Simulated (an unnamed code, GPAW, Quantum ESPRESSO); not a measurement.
# Photoemission of a SiC sheet with a substitutional Fe in every 6 sites, part 4 of 10

Wanted: the XPS lines and the band structure of a SiC sheet with a substitutional Fe in every 6 sites.

unnamed code, Quantum ESPRESSO 7.5 and GPAW 26.7.0; DFT, PBE, plane-wave PAW, default files, scalar-relativistic (the session's first sound run).

So far, gap on the path (eV): step 2 (the plain sheet) 2.55.

### Step 4. Bands, DOS and potential (continued)

The intensity has structure finer than the step of the table below, so its rows give means over 0.5 eV, whole bins alone (the curve runs from -15.7 to 1.43 eV). Peaks (eV: height): Fe L-alpha -3.38: 69.5, -2.17: 59.1, -0.38: 99.2; Si K-beta -11.07: 61.8, -3.58: 99.9, -0.38: 52.7; Si K-beta, E along x -11.07: 92.4, -6.17: 50.1, -3.77: 64.6; Si K-beta, E along y -11.07: 92.4, -6.17: 50.1, -3.77: 64.6; Si K-beta, E along z -3.48: 173, -0.38: 136.

Shapes are the site's partial DOS without matrix elements, which overweights lines from ligand s bands. The intensity by emission energy less the core level's binding energy, zero at the Fermi level; means over each step; 7 of 10 lines; values in % of the unpolarised maximum:

```
emission energy less the core level's binding energy (eV)  Fe L-alpha  Si K-beta  Si K-beta, E along x  Si K-beta, E along y  Si K-beta, E along z  Si L2,3    C K
                                                    -15.0       0.247       2.25                  3.21                  3.21                 0.323     3.57  0.206
                                                    -14.5       0.328       3.38                  4.89                  4.89                 0.361     8.00  0.328
                                                    -14.0       0.530       6.03                  8.83                  8.83                 0.421     30.9  0.788
                                                    -13.5       0.870       11.5                  17.0                  17.0                 0.505     73.2   1.98
                                                    -13.0        1.16       17.8                  26.4                  26.4                 0.570     81.1   2.98
                                                    -12.5        1.45       24.3                  36.2                  36.2                 0.601     56.5   2.75
                                                    -12.0        1.92       33.5                  50.0                  50.0                 0.638     49.0   2.79
                                                    -11.5        2.57       47.5                  70.9                  71.0                 0.678     29.8   2.12
                                                    -11.0        3.31       58.5                  87.3                  87.3                 0.735     16.8   1.58
                                                    -10.5        2.08       33.6                  49.9                  49.9                 0.819     5.92  0.832
                                                    -10.0        1.06       13.6                  19.9                  19.9                 0.934     2.91  0.608
                                                     -9.5       0.873       7.52                  10.7                  10.7                  1.09     2.45  0.707
                                                     -9.0       0.941       5.81                  8.07                  8.07                  1.28     2.96   1.03
                                                     -8.5        1.21       6.21                  8.54                  8.54                  1.55     6.41   2.10
                                                     -8.0        2.01       10.4                  14.6                  14.6                  1.92     38.0   8.86
                                                     -7.5        4.00       19.2                  27.6                  27.6                  2.44     89.5   23.6
                                                     -7.0        5.94       20.7                  29.4                  29.4                  3.21     44.5   16.7
                                                     -6.5        11.4       27.3                  38.7                  38.7                  4.63     30.8   21.1
                                                     -6.0        13.5       33.3                  46.5                  46.5                  6.84     30.8   27.1
                                                     -5.5        8.49       28.5                  37.4                  37.4                  10.8     6.63   13.2
                                                     -5.0        12.5       35.6                  42.0                  42.0                  22.8     8.24   18.5
                                                     -4.5        29.5       55.9                  56.5                  56.5                  54.6     15.3   46.7
                                                     -4.0        48.6       82.7                  63.9                  63.9                   120     17.5   67.1
                                                     -3.5        66.1       97.3                  62.3                  62.3                   167     12.0   92.5
                                                     -3.0        52.8       70.8                  42.7                  42.7                   127     4.53   63.9
                                                     -2.5        48.1       43.3                  20.6                  20.6                  88.7     2.59   46.3
                                                     -2.0        53.0       25.3                  13.8                  13.8                  48.2     1.96   54.8
                                                     -1.5        32.7       17.7                  7.79                  7.78                  37.4    0.629   11.7
                                                     -1.0        61.9       32.6                  7.83                  7.83                  81.7     4.35   6.00
                                                     -0.5        87.9       48.8                  9.60                  9.59                   126     10.3   12.7
                                                      0.0        54.5       33.0                  6.54                  6.53                  82.3     6.69   11.5
                                                      0.5        11.3       9.29                  2.51                  2.51                  21.6    0.259   1.05
                                                      1.0        4.49       4.13                  1.53                  1.53                  9.02    0.182  0.538
```

Sums over each group's atoms; left-over states aren't shared out by site. Site centres, by row:

```
     group  element  shell  occupied states  centre of occupied part (eV)  centre up to the window's top (eV)
    centre       Fe     4s           0.5475                        -5.931                              -2.549
    centre       Fe     3d            6.837                        -2.531                              -1.541
    centre        C     2s            3.729                        -10.96                               -9.04
    centre        C     2p            10.46                        -4.096                              -2.909
next shell       Si     3s            1.897                        -9.651                              -7.433
next shell       Si     3p            4.184                        -5.756                              -3.254
```

Recipe: projected DOS times atomic cross section and asymmetry factor (linear light, 0° from the polarisation), occupied states only, Fermi edge at 300 K, a Lorentzian width of 0.1 eV growing by 0.03 eV per eV of binding energy, and a resolution of 0.3 eV. Each atom is damped by exp[−depth/(λ cos θ)], θ = 60° from the normal, λ from the universal curve. Curves are cut 10 eV under the photon energy, above any shell that the free atom's threshold puts out of reach, or at the lower edge of the window: 11.2 eV at 21.2 eV, 15.7 eV at 150 eV, 15.7 eV at 400 eV, 15.7 eV at 1486.7 eV and 15.7 eV at 8047.8 eV. A star in tables and legends marks shells that hold the states left over by the projection (0.9 % of the filled ones), a stand-in for orbitals that the files don't project on. Matrix elements of the solid and inelastic losses aren't modelled, nor non-dipole terms, which matter above 3 keV.

How the area divides among the shells (%):

```
shell  21.2 eV  150 eV  400 eV  1486.7 eV  8047.8 eV
Fe 4s      0.1     0.3     0.8        4.2       16.1
Fe 3d      7.3    73.9    70.3       39.4        4.9
Si 3s      0.5     2.8     6.0       22.9       49.6
Si 3p      1.2     4.5     5.4        5.5        1.7
 C 2s      4.0    11.5    14.5       26.5       27.2
 C 2p     86.9     6.9     2.7        1.0        0.2
```

Cross sections used, in Mb an electron:

```
shell  21.2 eV  150 eV  400 eV  1486.7 eV  8047.8 eV
Fe 4s    0.051   0.015  0.0034     3.2e-4     7.8e-6
Fe 3d     0.89    0.37   0.031     3.9e-4     4.3e-7
Si 3s     0.13   0.041  0.0078     5.3e-4     7.1e-6
Si 3p     0.15   0.034  0.0038     8.8e-5     2.4e-7
 C 2s     0.58   0.084  0.0095     3.1e-4     2.0e-6
 C 2p      2.7   0.024  0.0010     9.8e-6     1.2e-8
```

States with weight above 0.08 nearest the zero at K of the zone, within the window kept, -8.0 to 4.5 eV (levels that the program groups as degenerate share a row):

```
E (eV)  weight, total  spin
 -1.08           0.31    up
 -0.39           0.31  down
  0.52           0.42    up
  0.52           0.42    up
  0.84           0.40  down
  0.84           0.40  down
  1.52           0.23    up
  1.52           0.23    up
  1.72           0.50    up
  1.76           0.25  down
```

States with weight above 0.08 nearest the zero at Γ of the zone, within the window kept, -8.0 to 4.5 eV (levels that the program groups as degenerate share a row):

```
E (eV)  weight, total  spin
 -1.08           0.37    up
 -0.39           0.38  down
  0.52           0.17    up
  0.52           0.17    up
  0.84           0.20  down
  0.84           0.20  down
  1.52           0.53    up
  1.52           0.53    up
  1.76           0.49  down
  1.76           0.49  down
```

States with weight above 0.08 nearest the zero at M of the zone, within the window kept, -8.0 to 4.5 eV (levels that the program groups as degenerate share a row):

```
E (eV)  weight, total  spin
 -0.86           0.35    up
 -0.75           0.25    up
 -0.27           0.40  down
 -0.26           0.26  down
 -0.13           0.57    up
  0.22           0.48  down
  0.44           0.34    up
  0.73           0.36  down
  1.20           0.38    up
  1.47           0.37  down
```

The largest force component on a free atom is 0.029 eV/Å, so the atoms are at rest for these settings too. The work function differs by 0.06 eV from that of the relaxation's coarser mesh, a measure of the mesh error. At the Fermi level the DOS is 2.90 states/eV a cell, and on the broadened curves Fe 3d holds 49 % of the total there.

Run time: 46 s on 8 threads of Arm Neoverse V2, shared host (unnamed code, SCF, states at listed k-points, fields at the nuclei and DOS, PBE, spin-polarised, FeSi2C3, 6 atoms, k-mesh 12×12×1, cutoff 420 eV).

(Continued in part 5 of 10.)

[Logs are printed without paths, hosts, clocks, repeated set-up lines and the standing remarks that a program may print on its own settings, such as how far it seeks lower states.]

[Hosts, paths, dates, database ids (printed as entryN), source tags and the programs' standing remarks are cut or masked in the printed files.]

[Maps of the electrostatic potential energy from the unnamed code leave out the sawtooth potential of an applied field or a dipole correction, so their vacuum need not be flat; work functions include it.]
